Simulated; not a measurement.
AlB3P4 as one 8-atom ordering (Pmm2) on the zincblende lattice, relaxed with r2SCAN. It is orthorhombic, Pmm2 (No. 25); a = 3.340 Å, b = 6.795 Å, c = 4.825 Å in the conventional setting, 13.69 Å³ an atom. B has 4 P at 2.01–2.04 Å; P has 3 B at 1.97–2.01 Å and 1 Al at 2.30 Å; B has 4 P at 1.97–2.03 Å; P has 4 B at 2.03–2.04 Å; Al has 4 P at 2.26–2.30 Å; P has 2 B at 2.03 Å and 2 Al at 2.26 Å.

```
B P Al
1.0
     3.34004    0.00000    0.00000
     0.00000    6.79523    0.00000
     0.00000    0.00000    4.82486
B P Al
3 4 1
Direct
  0.00000 0.76816 0.99937
  0.50000 0.00000 0.49362
  0.00000 0.23184 0.99937
  0.50000 0.77895 0.23101
  0.00000 0.00000 0.73201
  0.50000 0.22105 0.23101
  0.00000 0.50000 0.81402
  0.50000 0.50000 0.49961
```

The questions ask for values computed with a PAW code on this geometry. No spin polarisation and no zero-point or thermal motion; the cell was built from a prototype and may be hypothetical.

Given (8×4×6 mesh): The r2SCAN gap is indirect, 0.66 eV (Γ to Γ–Z (0.16 of the way from Γ)), below the direct gap of 0.67 eV at Γ. Least and direct gap differ so little that the kind isn't settled.

Question: How does the gap change from r2SCAN to HSE06 (4×2×4)?

Answer: HSE06 gives an indirect gap of 1.18 eV, from Γ to Γ–Z (0.16 of the way from Γ); the least direct gap is 1.19 eV at Γ. Least and direct gap differ so little that the kind isn't settled. A second conduction valley, at X, lies only 21 meV higher, so their order isn't settled. The gap differs by +0.52 eV from r2SCAN's.

Question: How does the gap change from r2SCAN to PBE0 (4×2×4)?

Answer: The PBE0 gap is indirect, 1.89 eV (Γ to Γ–Z (0.16 of the way from Γ)), below the direct gap of 1.90 eV at Γ. Least and direct gap differ so little that the kind isn't settled. A second conduction valley, at X, lies only 7 meV higher, so their order isn't settled. The gap differs by +1.23 eV from r2SCAN's.

Question: What are ε∞ and the Born charges with r2SCAN?

Answer: The clamped-ion dielectric constant comes out as 9.15, 9.28 and 9.00 along x, y and z. Born charges, averaged over directions: B -0.19 to +0.34, P -1.38 to +0.08, Al +1.88 e.

Where an edge lies off the special points, it is a point of the mesh or the k point where a search put PBE's edge or least direct gap, reused for the other functionals, whose own edges may lie a little apart.

The meshes of the hybrids are coarse, so their gaps aren't converged to the digits shown.

PBE's own run along the path (0.44 eV) came before the search for the edges and missed one, so it isn't listed.

Timing: 7 timed runs behind this (inputs of 8 atoms) needed 7.5 s to 1.8 min of wall time each (median 39 s), on 4 threads of Arm Neoverse V2. Among them: PBE band structure, 7.5 s; r2SCAN single point, 11 s; PBE relaxation, 31 s; r2SCAN relaxation, 39 s; HSE06 single point, 43 s; PBE0 single point, 46 s. Launch command: `dft run input.yaml --threads 4 --pin off --max-ram 6451MiB --backend cpu --events-out ev --progress --plain --runs-dir out`. Each time covers all that its run computed. The hosts were shared with other jobs. The program was a development build.
